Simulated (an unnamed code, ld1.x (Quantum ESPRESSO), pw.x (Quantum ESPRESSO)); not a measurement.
**From atom to crystal: TM potential for titanium**

titanium (Ti), norm-conserving Troullier–Martins (Kleinman–Bylander form), made with ld1.x (Quantum ESPRESSO) 7.5 (LDA (PW92), scalar-relativistic). Core [Ar], reference 3d2 4s2 4p0. Waves: 4p (bound, empty): rc 3.55 bohr; 3d (bound): rc 2.10 bohr; 4s (bound): rc 2.15 bohr. Local part: the s channel. Core correction: Bessel-smoothed model core, default radius (core density twice the valence density).

Crystal test: fcc Ti in pw.x 7.5, no spin, 14³ k-points, Fermi–Dirac smearing 0.01 Ry, cutoffs 75/300 Ry. The reference is all-electron LAPW (unnamed code) with the same functional, mesh and smearing; V0 and B0 come from Birch–Murnaghan fits to the pressures at five volumes. Errors are pseudo minus all-electron; Δ is the rms difference of the E(V) curves that follow from these fits, minima aligned, over ±6 % about the mean V0. Mesh and smearing are coarse, so the numbers serve the comparison and aren't converged zero-temperature values; the lattice is a test structure that the element need not adopt.

```tsv
V (Å³/atom)	P all-electron (GPa)	P pseudo (GPa)
15.284	6.79	16.71
15.686	3.24	12.27
16.088	0.06	8.28
16.490	-2.79	4.71
16.892	-5.35	1.50
```

All-electron: a0 = 4.008 Å (V0 = 16.10 Å³/atom), B0 = 120.2 GPa.

Pseudopotential: mean pressure error (GPa): +8.30. The pressure does not cross zero within the volumes sampled, so no fit is given. The largest radius (3.55 bohr) exceeds half the bond length (2.68 bohr), so the spheres overlap, which is one possible source of error among others. This is a poor potential for the solid.

Q: At the middle volume, how do free energy and pressure move when the wave cutoff is lowered (ecutrho kept at four times it)?

A:

```
cutoff (Ry)  shift of F (meV/atom)  shift of P (GPa)
         34                +2157.4            -83.68
         45                 +204.2            -13.92
         60                   +2.9             -0.33
```

The run at the middle volume (104 k-points, 7 iterations) took about 9.6 s on one core of a shared host (Neoverse-V2, 96 threads, 742 GiB, load 50).
